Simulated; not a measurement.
# YSc₃O₆: relaxed-ion elastic tensor

These are results of DFT PBE, scalar-relativistic, plane waves, PAW, not measurements. Cutoff 420 eV, 6×6×6 k-points (Γ-centred), fixed occupations. No spin polarisation.

The cell, relaxed at this level:
```
Y Sc O
1.0
     2.73621    1.57975    4.82578
    -2.73621    1.57975    4.82578
     0.00000   -3.15951    4.82578
Y Sc O
1 3 6
Direct
  0.63614 0.63614 0.63614
  0.35696 0.35696 0.35696
  0.14515 0.14515 0.14515
  0.85306 0.85306 0.85306
  0.97688 0.55355 0.21980
  0.74548 0.06236 0.45063
  0.45063 0.74548 0.06236
  0.55355 0.21980 0.97688
  0.21980 0.97688 0.55355
  0.06236 0.45063 0.74548
```

It was reached by relaxing an invented guess, and it needn't be the stable form of this composition.

Q: Give the relaxed-ion elastic constants (GPa, Voigt order xx yy zz yz xz xy, on the Cartesian axes of the cell above).

A:
C11 = 290.1, C12 = 139.3, C13 = 97.6, C14 = 11.3, C15 = 8.2, C22 = 290.1, C23 = 97.6, C24 = -11.3, C25 = -8.2, C33 = 215.2, C44 = 75.7, C46 = -8.2, C55 = 75.7, C56 = 11.3, C66 = 75.4 GPa; the others vanish.

Q: Is the crystal stable against homogeneous strain?

A: Yes: the least eigenvalue of the tensor is 61.6 GPa.

Q: And the moduli of a polycrystal (Hill averages)?

A: B = 160 GPa, G = 75 GPa, E = 194 GPa, ν = 0.30.

Time and hardware: the PBE elastic-constant run behind this (10 atoms in its input) took 7.2 min (wall time) on 4 threads of Intel Xeon 6975P-C (Granite Rapids), with a peak memory of 0.97 GiB. Command: `dft run input.yaml --threads 4 --pin off --max-ram 8192MiB --backend cpu --events-out ev --progress --plain --runs-dir out`. The host was shared, so the time is rough. The program was a development build.
